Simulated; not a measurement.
How long does this run take?

```yaml
crystal:
  lattice:
    - [0.0, 4.85925, 4.85925]
    - [4.85925, 0.0, 4.85925]
    - [4.85925, 4.85925, 0.0]
  atoms:
    - { symbol: Al, position: [0.0, 0.0, 0.0] }
    - { symbol: Mo, position: [0.6025388408, 0.1923834775, 0.6025388408] }
    - { symbol: Mo, position: [0.6025388408, 0.6025388408, 0.1923834775] }
    - { symbol: Mo, position: [0.6025388408, 0.6025388408, 0.6025388408] }
    - { symbol: Mo, position: [0.1923834775, 0.6025388408, 0.6025388408] }
    - { symbol: S, position: [0.3654798242, 0.9035605274, 0.3654798242] }
    - { symbol: S, position: [0.3654798242, 0.3654798242, 0.9035605274] }
    - { symbol: S, position: [0.3654798242, 0.3654798242, 0.3654798242] }
    - { symbol: S, position: [0.9035605274, 0.3654798242, 0.3654798242] }
    - { symbol: S, position: [0.8652661887, 0.4042014338, 0.8652661887] }
    - { symbol: S, position: [0.8652661887, 0.8652661887, 0.4042014338] }
    - { symbol: S, position: [0.8652661887, 0.8652661887, 0.8652661887] }
    - { symbol: S, position: [0.4042014338, 0.8652661887, 0.8652661887] }
kpoints:
  mp_grid: { grid: [6, 6, 6] }
scf:
  occupations: { method: fermi_dirac, width: 0.05 }
hamiltonian:
  xc: r2scan
  pseudopotentials: { kind: paw }
output:
  forces: true
  stress: true
  populations: true
  efg:
    quadrupole_moments_barn: { Al: 0.1466, Mo: -0.022, S: -0.0694 }
    contact_densities: true
  write_density: true
  write_potential: true
  elf: true
  volumetric_format: npy
```

```sh
dft run input.yaml --threads 1 --pin off --max-ram 2560MiB --backend cpu --events-out ev --progress --plain --runs-dir out
```

It runs on 1 thread of Arm Neoverse V1 (aarch64; 8 cores open to the job, memory cap 2.5 GiB, no GPU), a shared host with a load of 0.4 a core.

Q: How much time and memory should be set aside?

A: About 73 s of wall time (73 s of CPU time) and 1.1 GiB. The run holds 107 valence electrons in 67 bands, about 5817 plane waves a k-point and 16 irreducible k-points, and took 8 SCF iterations. Times on a shared host vary by tens of per cent.
